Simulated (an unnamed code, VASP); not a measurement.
One calculation of SnO, two programs

```xyz
4
Lattice="3.4950 0.0000 0.0000 -1.7475 3.0267 0.0000 0.0000 0.0000 5.7504" Properties=species:S:1:pos:R:3 pbc="T T T"
Sn    0.0000    2.0178    2.1457
Sn    1.7475    1.0089    5.0208
O     0.0000    2.0178    0.0000
O     1.7475    1.0089    2.8752
```

Alike in both runs: task relaxation of cell and atoms; functional PBE; k mesh 6 × 6 × 4; occupations gaussian, width 0.1 eV; no spin polarisation.

|  | VASP | unnamed code |
| --- | --- | --- |
| version | VASP 6.6.1 | unnamed code |
| potentials or method | VASP PAW PBE potentials, release 64 (Sn_d, O) | scalar-relativistic, plane waves, PAW |
| plane-wave cutoff (eV) | 600 | 420 |
| valence electrons in the cell | 40 | 40 |

|  | VASP | unnamed code | unnamed code less VASP |
| --- | --- | --- | --- |
| gap on the k mesh at the Fermi level, each at its own relaxed structure (eV) | 1.00 | 1.48 | +0.474 |
| relaxed volume (Å³/atom) | 20.61 | 21.75 | +1.132 |
| relaxed cell length with the largest relative difference (Å) | 6.418 | 8.860 | +2.4412 |
| energy change over the relaxation (meV/atom) | -487 | -596 | -108.6 |

One of these differences is far larger than is usual between the two programs; its cause wasn't traced.

Caveats: the volume moved by over 15 % (VASP); spin-orbit coupling is left out, which moves the levels of the heavy elements. A k mesh can miss the band edges.

Cost of the runs:

- unnamed code: 105 s of wall time on 1 thread of an Arm Neoverse V1, started by `dft run input.yaml --threads 1 --pin off --max-ram 2048MiB --backend cpu --events-out ev --progress --plain --runs-dir out`.

Each time is that of a single run on a shared host, so it is rough. The unnamed code's time covers its whole relaxation, of 25 steps. The unnamed code was a development build. These times show the scale of the cost.
